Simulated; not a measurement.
Theory: DFT PBE, scalar-relativistic, plane waves, PAW. Settings: cutoff 420 eV, Γ-centred meshes spaced at most about 0.3 Å⁻¹, and about 0.25 Å⁻¹ or finer for metals (2π included), Gaussian smearing. No spin polarisation in the final relaxations.

All energies are static (0 K, no zero-point motion). All come from trial cells, and lower structures may exist.

Problem. Order these relaxed structures of MgPbBr3 by energy, lowest first, with the energy over the lowest of them.
A. Space group P6/mmm (No. 191), hexagonal, a = 6.510 Å, c = 5.662 Å. Mg has 2 Pb at 2.83 Å; around Pb lie 2 Mg at 2.83 Å and 6 Br at 3.26 Å; Br is surrounded by 4 Br at 3.26 Å and 2 Pb at 3.26 Å.
B. Space group P-62m (No. 189), hexagonal, a = 7.847 Å, c = 5.745 Å. Mg is surrounded by 2 Pb at 2.87 Å; Pb is surrounded by 3 Br at 2.76 Å and 2 Mg at 2.87 Å; around Br lies 1 Pb at 2.76 Å.
C. Space group P4mm (No. 99), tetragonal, a = 5.302 Å, c = 5.284 Å. Mg is surrounded by 6 Br at 2.61–2.67 Å; around Pb lie 4 Br at 3.51 Å, 4 Br at 3.76 Å and 4 Br at 3.99 Å; Br on a site of symmetry 4mm is surrounded by 2 Mg at 2.61–2.67 Å, 8 Br at 3.70–3.78 Å and 4 Pb at 3.76 Å; Br on a site of symmetry 2mm is surrounded by 2 Mg at 2.65 Å, 2 Pb at 3.51 Å, 8 Br at 3.70–3.78 Å and 2 Pb at 3.99 Å.
D. Space group P6/mmm (No. 191), hexagonal, a = 6.350 Å, c = 5.671 Å. Mg has 2 Pb at 2.84 Å and 6 Br at 3.18 Å; around Pb lie 2 Mg at 2.84 Å; around Br lie 2 Mg at 3.18 Å and 4 Br at 3.18 Å.

Solution. C (0 meV/atom), B (626 meV/atom), A (739 meV/atom), D (824 meV/atom). Forms: C tetragonal perovskite type, P4mm; B P-62m; A P6/mmm; D P6/mmm. Counting Br atoms around Mg and Pb (those within 1.25 times the shortest such distance or 1.15 times the sum of covalent radii; the shortest distance is added where it is long for a bond): C has Mg 6, Pb 12 from 3.5 Å; B has Mg 6 from 4.0 Å, Pb 3; A has Mg 12 from 4.3 Å, Pb 6 from 3.3 Å; D has Mg 6 from 3.2 Å, Pb 12 from 4.3 Å.

No dispersion correction is applied, so the spacing and binding between layers, chains or molecules are poorly described (P-62m), and this can change margins and order among such cells. Spin–orbit coupling, which can matter for Pb, is left out. In P4mm, P-62m, P6/mmm at 41.6 Å³/atom, P6/mmm at 39.6 Å³/atom an odd number of electrons in the primitive cell allows no gap without spin; a larger cell or a magnetic state could open one. A magnetic state wasn't ruled out in cells without spin, among them P4mm, P-62m, P6/mmm at 39.6 Å³/atom. Cells relaxed within their symmetry can be saddle points. Some types were kept out of the candidates beforehand, so the set may lack a known form.

Timing: 4 of the runs behind this (PBE cell relaxation; inputs of 5 atoms) took 25 s to 2.6 min of wall time each, on one thread of Intel Xeon Platinum 8488C (Sapphire Rapids). Launch command: `dft run input.yaml --threads 1 --pin off --max-ram 2560MiB --backend cpu --events-out ev --progress --plain --runs-dir out`. The hosts were shared with other jobs. The program was a development build.
